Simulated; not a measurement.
Level of theory: DFT PBE, scalar-relativistic, plane waves, PAW. Settings: cutoff 420 eV, Γ-centred meshes spaced at most about 0.3 Å⁻¹, and about 0.25 Å⁻¹ or finer for metals (2π included), Gaussian smearing. No spin polarisation.

Temperature and zero-point effects are left out.

Two relaxed structures of Zr₃F₂:

1. Space group R32 (No. 155), trigonal, a = 5.546 Å, c = 9.643 Å. Around Zr lie 2 F at 2.35 Å, 2 F at 2.58 Å and 8 Zr at 3.12–3.36 Å; F has 3 Zr at 2.35 Å and 3 Zr at 2.58 Å.

2. Space group R-3c (No. 167), trigonal, a = 6.560 Å, c = 14.434 Å. Around Zr lie 2 F at 2.22 Å, 2 F at 3.06 Å and 4 Zr at 3.11 Å; F has 3 Zr at 2.22 Å.

Question: Which is lower in energy, and by how much?

Answer: Cell 2 is lower, by 268 meV/atom. Cell 1 has space group R32 (No. 155), 17.1 Å³/atom and no gap on its mesh; cell 2 has space group R-3c (No. 167), 17.9 Å³/atom and no gap. Counting F atoms around Zr (those within 1.25 times the shortest such distance or 1.15 times the sum of covalent radii; a plus sign parts nearer from farther groups), cell 1 has Zr 2+2 and cell 2 has Zr 2. The lower one is the more open, so pressure narrows the difference. Both come from invented guesses.

Cells relaxed within their symmetry can be saddle points.
